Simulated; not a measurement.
**SnSe: how the settings move a single-point run**

How sensitive is a single-point run of SnSe to its settings? A reference run comes first, then two runs with altered input. The cell is built on a prototype (wurtzite) and needn't be the phase found in nature.

Program: an electronic-structure code. Level of theory: reference: DFT, HSE06, plane waves, PAW. These are calculated values, not measurements.

1 further run of the same task is left out (it didn't finish).

## (1) The system as given

The structure is hexagonal, space group P6_3mc (No. 186). The conventional cell has a = 5.075 Å, b = 5.075 Å, c = 6.174 Å, α = 90.00°, β = 90.00°, γ = 120.00°. Sn (site symmetry 3m) is surrounded by 4 Se at 2.80 to 2.94 Å. Se (site symmetry 3m) has 4 Sn at 2.80 to 2.94 Å as nearest neighbours.

Coordinates:

```xyz
4
Lattice="5.0748 0.0000 0.0000 -2.5374 4.3949 0.0000 0.0000 0.0000 6.1737" Properties=species:S:1:pos:R:3 pbc="T T T"
Sn    0.0000    2.9299   -0.2416
Sn    2.5374    1.4650    2.8452
Se    0.0000    2.9299    2.5567
Se    2.5374    1.4650    5.6436
```

## (2) Reference

File input.yaml:

```yaml
crystal:
  lattice:
    - [5.0747781426, 0.0, 0.0]
    - [-2.5373890713, 4.3948867901, 0.0]
    - [0.0, 0.0, 6.1736757435]
  atoms:
    - { symbol: Sn, position: [0.3333333333, 0.6666666667, -0.0391356268] }
    - { symbol: Sn, position: [0.6666666667, 0.3333333333, 0.4608643732] }
    - { symbol: Se, position: [0.3333333333, 0.6666666667, 0.4141356268] }
    - { symbol: Se, position: [0.6666666667, 0.3333333333, 0.9141356268] }
kpoints:
  mp_grid: { grid: [6, 6, 2] }
hamiltonian:
  xc: hse06
scf:
  occupations: { method: fixed }
  n_extra_bands: 5
output:
  forces: true
  stress: true
  eigenvalues: true
```

Launch:

```sh
$ dft run input.yaml --threads 4 --pin off --max-ram 3686MiB --backend cpu --events-out ev --progress --plain --runs-dir out
```

## (3) Variant: exchange pbe, correlation pbe, coeff 1.0, omega 0.3

input.yaml: that of step 2 with these lines changed.

```diff
@@ -13,3 +13,3 @@
 hamiltonian:
-  xc: hse06
+  xc: { exchange: pbe, correlation: pbe, exx: { coeff: 1.0, omega: 0.3 } }
 scf:
```

## (4) Changing settings: exchange pbe, correlation pbe, coeff 0.1, omega 0.3

input.yaml: that of step 2 with these lines changed.

```diff
@@ -13,3 +13,3 @@
 hamiltonian:
-  xc: hse06
+  xc: { exchange: pbe, correlation: pbe, exx: { coeff: 0.1, omega: 0.3 } }
 scf:
```

Q: Predict the outcome of this session. Wanted: for each run, ending; energy change; pressure; gap; force.

**Answer**, as computed:

```tsv
run	ending	energy change	pressure (GPa)	gap (eV)	force (eV/Å)	cycles	time
reference	converged	-	0.8	1.24	0.18	21	83 s
1: exchange pbe, correlation pbe, coeff 1.0, omega 0.3	converged	not comparable	-0.9	2.03	0.42	27	1.8 min
2: exchange pbe, correlation pbe, coeff 0.1, omega 0.3	converged	not comparable	1.2	0.96	0.13	15	68 s
```

Residual by cycle in the longest SCF loop of each run; runs are numbered as in the table. The quantity is the density residual dr2, in eV.

```tsv
cycle	reference	run 1	run 2
1	0.0347	0.21	0.00586
2	0.00808	0.0387	0.00139
3	0.00231	0.109	1.0e-4
4	0.00127	0.0467	3.2e-5
5	2.1e-4	0.0115	1.9e-6
6	5.0e-5	0.0014	2.4e-7
7	2.1e-5	4.7e-4	-
8	2.3e-6	4.1e-5	-
```

The totals of these runs aren't set against each other here.

Time and hardware: 4 timed runs behind this (inputs of 4 atoms; 1 unconverged or failed) lasted 68 s to 1.8 min of wall time each, on 4 threads of Arm Neoverse N1. Of these: HSE06 single point, 83 s. The hosts were shared, so the times are rough. The program was a development build.
